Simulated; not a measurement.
All numbers below come from an electronic-structure code, DFT PBE, scalar-relativistic, plane waves, PAW, and for the lanthanide a 4f-in-core norm-conserving potential. All cells share a 690 eV cutoff and Γ-centred k meshes spaced at most about 0.3 Å⁻¹ (about 0.25 or finer for metals, 2π included). No spin polarisation in the final relaxations.

These are static total energies at zero pressure.

Two forms of TmZn were relaxed alike.

A.

```yaml
crystal:
  lattice:
    - [0.00000, 2.91008, 2.91008]
    - [2.91008, 0.00000, 2.91008]
    - [2.91008, 2.91008, 0.00000]
  atoms:
    - { symbol: Tm, position: [0.00000, 0.00000, 0.00000] }
    - { symbol: Zn, position: [0.50000, 0.50000, 0.50000] }
```

B.

```yaml
crystal:
  lattice:
    - [3.51023, 0.00000, 0.00000]
    - [0.00000, 3.51023, 0.00000]
    - [0.00000, 0.00000, 3.51023]
  atoms:
    - { symbol: Tm, position: [0.50000, 0.50000, 0.50000] }
    - { symbol: Zn, position: [0.00000, 0.00000, 0.00000] }
```

Problem. Which is lower in energy, and by how much?

Solution. B is lower, by 0.32 eV/atom. A has the rock salt type, space group Fm-3m (No. 225), 24.6 Å³/atom and no gap on its mesh; B has the caesium chloride type, space group Pm-3m (No. 221), 21.6 Å³/atom and no gap. Counting all near atoms (those within 1.25 times the shortest distance at each site; a plus sign parts nearer from farther groups), A has Tm 6, Zn 6 and B has Tm 8+6, Zn 8+6. The denser one is the lower, and pressure would at first widen the difference. Both come from invented guesses. The part of the Crystallography Open Database at hand lists TmZn in space group No. 221; sharing a group (Pm-3m) doesn't make a cell the listed structure.

Cells relaxed within their symmetry can be saddle points.

The lanthanide is trivalent by construction, without f bands, f moments or other valences.

Cost: of two of the runs behind this (PBE cell relaxation; inputs of 2 atoms), the shorter took 98 s of wall time and the longer 2.1 min, on one thread of Intel Xeon at 2.5 GHz (Skylake/Cascade Lake). Launch command: `dft run input.yaml --threads 1 --pin off --max-ram 2560MiB --backend cpu --events-out ev --progress --plain --runs-dir out`. The hosts were shared, and the program was a development build.
